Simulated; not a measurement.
# NbAl₂N₃: a bulk modulus from differences

The cell was found from a structure generator's guess, not taken from experiment.

Theory: DFT PBE, scalar-relativistic, plane waves, PAW. The final run on the 6-atom cell used 420 eV, a Γ-centred 12×12×4 mesh, 0.10 eV smearing and no spin polarisation.

Space group P-3m1 (No. 164). a = 2.904 Å, b = 2.904 Å, c = 7.590 Å, α = 90.00°, β = 90.00°, γ = 120.00°
```json
{"atom": "Al", "site": "2d", "symmetry": "3m.", "x": "0.6667", "y": "0.3333", "z": "0.6551"}
{"atom": "Nb", "site": "1a", "symmetry": "-3m.", "x": "0.0000", "y": "0.0000", "z": "0.0000"}
{"atom": "N", "site": "2d", "symmetry": "3m.", "x": "0.6667", "y": "0.3333", "z": "0.1960"}
{"atom": "N", "site": "1b", "symmetry": "-3m.", "x": "0.0000", "y": "0.0000", "z": "0.5000"}
```

The cell was set to several volumes, with shape and atoms relaxed at each where symmetry leaves them free. Pressure is positive in compression, and energies count from the lowest row. No row has a gap on its mesh.

| row | V (Å³/atom) | P (GPa) | ΔE (meV/atom) |
| --- | --- | --- | --- |
| 1 | 8.129 | 44.44 | 137.9 |
| 2 | 8.406 | ? | ? |
| 3 | 8.683 | 18.80 | 30.8 |
| 4 | 8.961 | 8.66 | 7.3 |
| 5 | 9.238 | -0.03 | 0.0 |
| 6 | 9.515 | -7.47 | 6.6 |
| 7 | 9.792 | -13.85 | 25.2 |
| 8 | 10.161 | -20.93 | 65.6 |

**Question.** Find B = −V·ΔP/ΔV from rows 4 and 6 and from rows 1 and 3, and from the two its slope B′ and its value B0 at zero pressure.

**Answer.** Rows 4 and 6 give −(8.961 + 9.515)/2 × (-7.47 − (8.66))/(9.515 − 8.961) = 269.0 GPa at a mean pressure of 0.60 GPa. Rows 1 and 3 give −(8.129 + 8.683)/2 × (18.80 − (44.44))/(8.683 − 8.129) = 389.0 GPa at a mean pressure of 31.62 GPa. So B′ = (389.0 − 269.0)/(31.62 − (0.60)) = 3.87 and B0 = 269.0 − 3.87 × (0.60) = 266.7 GPa. A third-order Birch–Murnaghan fit to all the energies gives B0 = 267.5 GPa and B′ = 4.1.

**Question.** Estimate the pressure and energy of row 2.

**Answer.** From row 5, V0 = 9.238 × (1 + (-0.03)/266.7) = 9.237 Å³/atom. Murnaghan's form P = (B0/B′)·[(V0/V)^B′ − 1] gives (266.7/3.87) × [(9.237/8.406)^3.87 − 1] = 30.34 GPa; the computed pressure is 30.62 GPa, so the estimate is off by -0.28 GPa. The work of compression from row 3, with the mean of the two pressures, gives ΔE = 30.8 + (30.34 + 18.80)/2 × (8.683 − 8.406)/160.2 × 1000 = 73.3 meV/atom (1 eV/Å³ = 160.2 GPa); the computed value is 73.3 meV/atom.

All volumes keep the k mesh of the relaxed cell. A later test with randomly moved atoms came back to the same energy, though modes that don't fit the test's cell weren't probed.

Wall-clock times with 6 atoms in the input, where recorded: PBE fixed-volume relaxation (7 runs), 25 to 53 s each; PBE cell relaxation (2 runs), 26 to 37 s each. They ran on one thread of AMD EPYC (Zen 3). Launch command: `dft run input.yaml --threads 1 --pin off --max-ram 2560MiB --backend cpu --events-out ev --progress --plain --runs-dir out`. This isn't a like-for-like benchmark. The hosts were shared with other jobs. The program was a development build.
